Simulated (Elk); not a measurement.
**Turning relativity up and down in Ta (bcc type)**

```
Ta
1.0
    -1.66069    1.66069    1.66069
     1.66069   -1.66069    1.66069
     1.66069    1.66069   -1.66069
Ta
1
Direct
  0.00000 0.00000 0.00000
```

The cell is held at a set volume and isn't relaxed, so it needn't be at zero pressure.

All numbers are PBE results (scalar-relativistic) from Elk 11.2.3 (with local patches), with a Γ-centred 16×16×16 k mesh, Fermi–Dirac smearing of 0.082 eV, R·Kmax = 7.5, lmax = 8, sphere radii Ta 2.58 bohr, no spin polarisation. Methods: all-electron APW+lo with Dirac cores.

Spin–orbit coupling is left out of the bands (the Dirac cores keep it), which matters for the heavy atoms. Elk's basis wasn't converged run by run.

The speed of light is multiplied by the factor in the first column at a fixed cell: 100 is the non-relativistic limit, and factors under 1 make relativity stronger than in nature. Core levels are depths below the Fermi level (valence top where gapped); d and s states are counted within 12 eV under the Fermi level.

```tsv
c/c0	N(EF), interpolated DOS (states/eV/atom)	Ta 4s (eV)	Ta 4p splitting (eV)	centre of filled d (eV)	filled s in the sphere (e)	sphere electrons − Z, Ta
0.8	1.37	599.8	114.29	-1.57	?	-1.926
1	1.51	533.9	62.97	-1.55	0.40	-1.897
1.5	1.58	482.7	24.57	-1.57	0.34	-1.850
5	1.66	451.7	2.03	-1.59	0.30	-1.813
100	1.67	448.9	0.01	-1.59	0.29	-1.809
```

Task: Fill in "filled s in the sphere (e)" for the row "0.8".

Result: 0.50.

Timing: 5 timed runs behind this needed 22 to 24 s of wall time each (median 23 s), on one thread of Arm Neoverse V2. Launch command: `OMP_NUM_THREADS=1 elk`. The hosts were shared with other jobs.
